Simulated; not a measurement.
**Ti2As2S under compression: one row to predict**

The cell was found from a structure generator's guess, not taken from experiment.

Theory: DFT PBE, scalar-relativistic, plane waves, PAW. The final run on the 5-atom cell used 420 eV, a Γ-centred 12×12×4 mesh, 0.10 eV smearing and no spin polarisation.

```
Ti As S
1.0
     3.55072    0.00000    0.00000
    -1.77536    3.07501    0.00000
     0.00000    0.00000    8.35929
Ti As S
2 2 1
Direct
  0.33333 0.66667 0.83097
  0.66667 0.33333 0.16903
  0.00000 0.00000 0.35555
  0.00000 0.00000 0.64445
  0.00000 0.00000 0.00000
```

The cell was set to several volumes, with shape and atoms relaxed at each where symmetry leaves them free. Pressure is positive in compression, and energies count from the lowest row. No row has a gap on its mesh.

```
row  V (Å³/atom)  P (GPa)  ΔE (meV/atom)
  1       16.064    15.46           95.5
  2       16.611    10.70           50.7
  3       17.159        ?              ?
  4       17.707     3.02            5.0
  5       18.254     0.00            0.0
  6       18.802    -2.59            4.6
  7       19.349    -4.78           17.3
  8       20.080    -7.21           44.9
```

Problem. Find B = −V·ΔP/ΔV from rows 4 and 6 and from rows 1 and 2, and from the two its slope B′ and its value B0 at zero pressure.

Solution. Rows 4 and 6 give −(17.707 + 18.802)/2 × (-2.59 − (3.02))/(18.802 − 17.707) = 93.5 GPa at a mean pressure of 0.22 GPa. Rows 1 and 2 give −(16.064 + 16.611)/2 × (10.70 − (15.46))/(16.611 − 16.064) = 142.2 GPa at a mean pressure of 13.08 GPa. So B′ = (142.2 − 93.5)/(13.08 − (0.22)) = 3.79 and B0 = 93.5 − 3.79 × (0.22) = 92.7 GPa. A third-order Birch–Murnaghan fit to all the energies gives B0 = 93.1 GPa and B′ = 4.3.

Problem. Estimate the pressure and energy of row 3.

Solution. From row 5, V0 = 18.254 × (1 + (0.00)/92.7) = 18.254 Å³/atom. Murnaghan's form P = (B0/B′)·[(V0/V)^B′ − 1] gives (92.7/3.79) × [(18.254/17.159)^3.79 − 1] = 6.46 GPa; the computed pressure is 6.57 GPa, so the estimate is off by -0.11 GPa. The work of compression from row 4, with the mean of the two pressures, gives ΔE = 5.0 + (6.46 + 3.02)/2 × (17.707 − 17.159)/160.2 × 1000 = 21.2 meV/atom (1 eV/Å³ = 160.2 GPa); the computed value is 21.3 meV/atom.

All volumes keep the k mesh of the relaxed cell. A later test with randomly moved atoms came back to the same energy, though modes that don't fit the test's cell weren't probed.

Timing: 9 of the runs behind this (inputs of 5 atoms; 1 unconverged or failed) lasted 74 s to 5.8 min of wall time each (median 2.2 min), on one thread of Intel Xeon at 2.5 GHz (Skylake/Cascade Lake). Among them: PBE fixed-volume relaxation (7 runs), 74 s to 2.3 min each; PBE cell relaxation, 2.3 min. Launch command: `dft run input.yaml --threads 1 --pin off --max-ram 2560MiB --backend cpu --events-out ev --progress --plain --runs-dir out`. Each time covers all that its run computed. The hosts were shared, and the program was a development build.
